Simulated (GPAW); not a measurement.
Set up this calculation in GPAW 26.7.0, as an ASE script.

```
Task                : relaxation of cell and atoms
Functional          : r2SCAN
Dispersion          : D3(BJ)
Potentials or basis : GPAW PAW data sets (gpaw-data 1.2.1)
Cutoff              : 600 eV
Basis               : pw
k mesh              : 8 × 8 × 8
Occupations         : fermi-dirac, width 0.05 eV
Spin                : no spin polarisation
Maxiter             : 150
Optimizer           : BFGS
Fmax                : 0.02 eV/Å
Max steps           : 60
Convergence         : density=1e-05 forces=0.0001
```

Crystal: BaCu.

```xyz
2
Lattice="0.0000 2.9876 2.9876 2.9876 0.0000 2.9876 2.9876 2.9876 0.0000" Properties=species:S:1:pos:R:3 pbc="T T T"
Ba    0.0000    0.0000    0.0000
Cu    2.9876    2.9876    2.9876
```

The cell was built by a generator and needn't be a form met in nature.

These files were run (other wordings do the same):

run.py

```python
from ase import Atoms
from ase.calculators.mixing import SumCalculator
from ase.filters import FrechetCellFilter
from ase.io import write
from ase.optimize import BFGS
from dftd3.ase import DFTD3
from gpaw import GPAW, PW

atoms = Atoms(['Ba', 'Cu'],
              cell=[[0.0, 2.98756592, 2.98756592],
                    [2.98756592, 0.0, 2.98756592],
                    [2.98756592, 2.98756592, 0.0]],
              scaled_positions=[[0.0, 0.0, 0.0],
                                [0.5, 0.5, 0.5]],
              pbc=True)

calc = GPAW(mode=PW(600),
            xc='MGGA_X_R2SCAN+MGGA_C_R2SCAN',
            kpts={'size': (8, 8, 8), 'gamma': True},
            occupations={'name': 'fermi-dirac', 'width': 0.05},
            nbands=21,
            convergence={'density': 1e-05, 'forces': 0.0001},
            maxiter=150,
            txt='gpaw.txt')
atoms.calc = SumCalculator([calc, DFTD3(method='r2scan', damping='d3bj')])
opt = BFGS(FrechetCellFilter(atoms), trajectory='relax.traj', logfile='-')
done = opt.run(fmax=0.02, steps=60)
calc.write('gs.gpw')
write('result.traj', atoms)
print('Converged:', done)
print('Cell:', atoms.cell.cellpar().round(4))
print('Volume:', round(atoms.get_volume(), 4))
print(atoms.get_scaled_positions().round(5))
```

Potentials or basis: GPAW PAW data sets (gpaw-data 1.2.1), pw.

Run with:

```bash
$ OMP_NUM_THREADS=1 python run.py
```

It gave:

```json
{
 "Relaxed volume": "35.12 Å³/atom",
 "Relaxed cell": "a = 4.631 Å, b = 4.631 Å, c = 4.631 Å, α = 60.00°, β = 60.00°, γ = 60.00°",
 "Space group after relaxing (to 0.05 Å)": "Fm-3m (No. 225)",
 "Energy gained by relaxing": "223.9 meV/atom",
 "Ionic steps": "5",
 "Pressure after relaxing": "0.0 GPa",
 "Band gap on the k mesh": "none (metal or under the smearing width)",
 "Dispersion energy per atom": "-0.130 eV"
}
```

Caveat: with these Cu and Au data sets, volumes or pressures lay over 1.5 % or 2 GPa off other programs in two to four cells of ten; the real-space grid changes only in steps as the cell moves; the volume moved by over 15 % at a fixed basis, so the end points are rough; the PAW data sets were made with another functional, which shifts forces and pressure a little; pairwise dispersion overbinds metals, which lowers pressure and volume.

It took 9.2 min on 1 thread of Arm Neoverse V2, on a shared host, peak memory 1.1 GiB.
